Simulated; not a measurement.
Theory: DFT PBE, scalar-relativistic, plane waves, PAW. All cells share a 420 eV cutoff and Γ-centred k meshes spaced at most about 0.3 Å⁻¹ (about 0.25 or finer for metals, 2π included). No spin polarisation.

All energies are static (0 K, no zero-point motion).

Two relaxed structures of SrSc3Zn:

A.

Space group Pm-3m (No. 221). a = 5.262 Å, b = 5.262 Å, c = 5.262 Å, α = 90.00°, β = 90.00°, γ = 90.00°
```csv
atom,site,symmetry,x,y,z
Sr,1a,m-3m,0.0000,0.0000,0.0000
Sc,3d,4/mm.m,0.5000,0.0000,0.0000
Zn,1b,m-3m,0.5000,0.5000,0.5000
```

B.

Space group Pm-3m (No. 221). a = 5.269 Å, b = 5.269 Å, c = 5.269 Å, α = 90.00°, β = 90.00°, γ = 90.00°
```json
{"atom": "Sr", "site": "1b", "symmetry": "m-3m", "x": "0.5000", "y": "0.5000", "z": "0.5000"}
{"atom": "Sc", "site": "3d", "symmetry": "4/mm.m", "x": "0.0000", "y": "0.0000", "z": "0.5000"}
{"atom": "Zn", "site": "1a", "symmetry": "m-3m", "x": "0.0000", "y": "0.0000", "z": "0.0000"}
```

Question: Which placement of the atoms is lower in energy, and by how much?

Answer: B is lower, by 1.17 eV/atom. The two share one framework of sites and differ in which element sits where. A has the antiperovskite type, space group Pm-3m (No. 221), 29.1 Å³/atom and no gap on its mesh; B has the antiperovskite type, space group Pm-3m (No. 221), 29.3 Å³/atom and no gap. Counting all near atoms (those within 1.25 times the shortest distance at each site; a plus sign parts nearer from farther groups), A has Sr 6, Sc 2, Zn 12+8 and B has Sr 12+8, Sc 2, Zn 6. Even the lower one lies +0.21 eV/atom against the reference forms of the elements (uncorrected), so neither is stable at this level. In A, Sr has 6 Sc at 2.63 Å; around Sc lie 2 Sr at 2.63 Å, 4 Zn at 3.72 Å and 8 Sc at 3.72 Å; Zn is surrounded by 12 Sc at 3.72 Å. In B, Sr has 12 Sc at 3.73 Å; around Sc lie 2 Zn at 2.63 Å, 4 Sr at 3.73 Å and 8 Sc at 3.73 Å; around Zn lie 6 Sc at 2.63 Å. Both come from invented guesses. Shaken at random and relaxed again, B falls into a cell with space group P4mm (No. 99), 64 meV/atom lower and the lowest form computed, so it is a saddle point or a shallow minimum.
